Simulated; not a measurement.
Structure: TiSSe (Janus 1T monolayer), at its r2SCAN minimum. The sheet's in-plane cell has a = 3.488 Å, b = 3.488 Å (γ = 120.0°), and its outermost atoms lie 2.92 Å apart along the normal. Around Ti lie 3 S at 2.41 Å and 3 Se at 2.57 Å; around S lie 3 Ti at 2.41 Å; around Se lie 3 Ti at 2.57 Å.

The questions ask for values computed with an electronic-structure code on this geometry. No magnetic order. The prototype was imposed, so other structures may be more stable.

Question: What gap does r2SCAN give, and where are the band edges?

Answer: r2SCAN gives no gap: the lowest nominally empty band dips 0.01 eV below the top of the last filled one (its bottom at M, the top at Γ), so the cell is a metal or semimetal at this level.

Question: How does the gap change from r2SCAN to PBE (12×12×1)?

Answer: PBE gives no gap: the lowest nominally empty band dips 0.21 eV below the top of the last filled one (its bottom at M, the top at Γ), so the cell is a metal or semimetal at this level.

Question: Estimate the gap with PBE+SOC on 12×12×1.

Answer: With PBE+SOC the bands overlap by 0.31 eV (counted from 1, band 34 peaks at Γ and band 35 bottoms out at M): no gap. Spin-orbit coupling itself accounts for -0.10 eV.

Question: How does the gap change from r2SCAN to HSE06 (6×6×1)?

Answer: The HSE06 gap is indirect, 0.37 eV (Γ to M), below the direct gap of 0.73 eV at Γ.

Only the levels marked +SOC include spin-orbit coupling.

The meshes of the hybrids are coarse, so their gaps aren't converged to the digits shown.

Time and hardware: 6 timed runs behind this (inputs of 3 atoms) took 2 to 48 s of wall time each (median 7.4 s), on 4 threads of AMD EPYC 9R45 (Zen 5). Among them: PBE band structure, 2 s; r2SCAN single point, 4 s; PBE relaxation, 6.3 s; r2SCAN relaxation, 13 s; HSE06 single point, 48 s. This isn't a like-for-like benchmark. The hosts were shared, and the program was a development build.
